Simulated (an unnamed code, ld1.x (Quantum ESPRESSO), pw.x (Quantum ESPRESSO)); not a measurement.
## pw.x on diamond Ge: one setting changed

Potential: PAW, ld1.x (Quantum ESPRESSO) 7.5, PBEsol; core [Ar] 3d10, reference 4s1.5 4p2.5; waves: 4s (bound): rcut 1.45, rcutus 1.75 bohr; 4s channel at 2 Ry: rcut 1.45, rcutus 1.75 bohr; 4p (bound): rcut 1.55, rcutus 1.90 bohr; 4p channel at 1.45 Ry: rcut 1.55, rcutus 1.90 bohr; 4d channel at 0.1 Ry: rcut 1.50, rcutus 1.95 bohr; local part: all-electron potential smoothed inside 1.75 bohr (lloc = -1); core correction: Bessel-smoothed model core inside 1.65 bohr; augmentation: PSQ, inside the norm-conserving radii.

The reference run (k-mesh 8³, cutoffs 40/320 Ry, Fermi–Dirac 0.01 Ry, mixing_beta 0.4, conv_thr 1e-9, no spin) gives 0.31 GPa at 22.872 Å³/atom, where all-electron LAPW gives 0.03 GPa. This run, with its own iteration cap, changes tot_charge to 3, a wrong or extreme entry chosen on purpose.

```
&control
  calculation='scf', prefix='x', pseudo_dir='./', outdir='./tmp', tstress=.true., disk_io='none'
/
&system
  ibrav=0, nat=2, ntyp=1, ecutwfc=40, ecutrho=320, nbnd=11,
  occupations='smearing', smearing='fd', degauss=0.01, tot_charge=3
/
&electrons
  conv_thr=1e-09, mixing_beta=0.4, electron_maxstep=70
/
ATOMIC_SPECIES
Ge 1.0 Ge.UPF
CELL_PARAMETERS angstrom
  0.00000000 2.83858158 2.83858158
  2.83858158 0.00000000 2.83858158
  2.83858158 2.83858158 0.00000000
ATOMIC_POSITIONS crystal
Ge 0.0000 0.0000 0.0000
Ge 0.2500 0.2500 0.2500
K_POINTS automatic
8 8 8 0 0 0
```

```bash
pw.x < Ge.scf.in > Ge.scf.out
```

Question: How does the run end?

Answer: It converges in 7 iterations; the free energy moves by -5.38 eV/atom and the pressure by -88.26 GPa. The cell is charged against a uniform background, so energy and pressure depend on the zero of the potential and are not those of the crystal.

```
Message from routine setup:
     using ibrav=0 with symmetry is DISCOURAGED, use correct ibrav instead
     lattice parameter (alat)  =       7.5860  a.u.
     unit-cell volume          =     308.6958 (a.u.)^3
     number of electrons       =         5.00
     number of Kohn-Sham states=           11
     kinetic-energy cutoff     =      40.0000  Ry
     charge density cutoff     =     320.0000  Ry
     scf convergence threshold =      1.0E-09
     Exchange-correlation= SLA  PW   PSX  PSC
     number of k points=    29  Fermi-Dirac smearing, width (Ry)=  0.0100
     iteration #  1     ecut=    40.00 Ry     beta= 0.40
     total energy              =    -322.87027839 Ry
     estimated scf accuracy    <       0.07172257 Ry
     iteration #  2     ecut=    40.00 Ry     beta= 0.40
     total energy              =    -322.86437945 Ry
     estimated scf accuracy    <       0.02132052 Ry
     iteration #  3     ecut=    40.00 Ry     beta= 0.40
     total energy              =    -322.86529967 Ry
     estimated scf accuracy    <       0.00005391 Ry
     iteration #  4     ecut=    40.00 Ry     beta= 0.40
     total energy              =    -322.86530899 Ry
     estimated scf accuracy    <       0.00002025 Ry
     iteration #  5     ecut=    40.00 Ry     beta= 0.40
     total energy              =    -322.86530986 Ry
     estimated scf accuracy    <       0.00000008 Ry
     iteration #  6     ecut=    40.00 Ry     beta= 0.40
     total energy              =    -322.86530988 Ry
     estimated scf accuracy    <       0.00000003 Ry
     iteration #  7     ecut=    40.00 Ry     beta= 0.40
     the Fermi energy is     2.7082 ev
!    total energy              =    -322.86530988 Ry
     estimated scf accuracy    <          5.6E-10 Ry
     smearing contrib. (-TS)   =      -0.00646056 Ry
     The total energy is F=E-TS. E is the sum of the following terms:
     one-electron contribution =       2.75618957 Ry
     hartree contribution      =       0.65061988 Ry
     xc contribution           =     -15.52320784 Ry
     ewald contribution        =     -16.06757845 Ry
     one-center paw contrib.   =    -294.67487247 Ry
     convergence has been achieved in   7 iterations
          total   stress  (Ry/bohr**3)                   (kbar)     P=     -879.50
     Message from routine punch:
     Nothing written, as per user request (disk_io='none')
```

The run took about 7 s on one core of a shared host (Neoverse-V2, 96 threads, 742 GiB, load 30).
